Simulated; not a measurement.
Method: DFT PBE, scalar-relativistic, plane waves, PAW. Settings: cutoff 420 eV, Γ-centred meshes spaced at most about 0.3 Å⁻¹, and about 0.25 Å⁻¹ or finer for metals (2π included), Gaussian smearing. No spin polarisation.

These are static total energies at zero pressure.

Two relaxed structures of BaHf3H2:

1.

```
CELL_PARAMETERS angstrom
4.76379 0.00000 0.00000
-2.38189 4.12556 0.00000
0.00000 0.00000 7.29449
ATOMIC_POSITIONS crystal
Ba 0.00000 0.00000 0.00000
Hf 0.00000 0.00000 0.50000
Hf 0.66667 0.33333 0.38995
Hf 0.33333 0.66667 0.61004
H 0.66667 0.33333 0.11485
H 0.33333 0.66667 0.88515
```

2.

```
CELL_PARAMETERS angstrom
6.37439 0.00000 0.00000
-3.18720 5.52039 0.00000
0.00000 0.00000 3.07727
ATOMIC_POSITIONS crystal
Ba 0.00000 0.00000 0.00000
Hf 0.50000 0.00000 0.50000
Hf 0.50000 0.50000 0.50000
Hf 0.00000 0.50000 0.50000
H 0.33333 0.66667 0.00000
H 0.66667 0.33333 0.00000
```

Question: Which is lower in energy, and by how much?

Answer: Cell 1 is lower, by 85 meV/atom. Cell 1 has space group P-3m1 (No. 164), 23.9 Å³/atom and no gap on its mesh; cell 2 has space group P6/mmm (No. 191), 18.0 Å³/atom and no gap. Counting H atoms around Ba and Hf (those within 1.25 times the shortest such distance or 1.15 times the sum of covalent radii, 1.27 where that leaves under three; the shortest distance is added where it exceeds 1.18 times the sum of covalent radii; a slash parts the counts of unlike sites), cell 1 has Ba 6, Hf 1/6 from 3.9 Å and cell 2 has Ba 6 from 3.7 Å, Hf 4. The lower one is the more open, so pressure narrows the difference. Even the lower one lies +0.29 eV/atom against the reference forms of the elements (uncorrected), so neither is stable at this level. Both come from invented guesses. The lowest form computed isn't among them: it has space group I4/mmm (No. 139), 17.9 Å³/atom and lies 39 meV/atom below the best shown.

Spin–orbit coupling, which can matter for Hf, is left out. With hydrogen, zero-point motion can shift such differences by 10 meV/atom or more. Cells relaxed within their symmetry can be saddle points. Some types were kept out of the candidates beforehand, so the set may lack a known form.
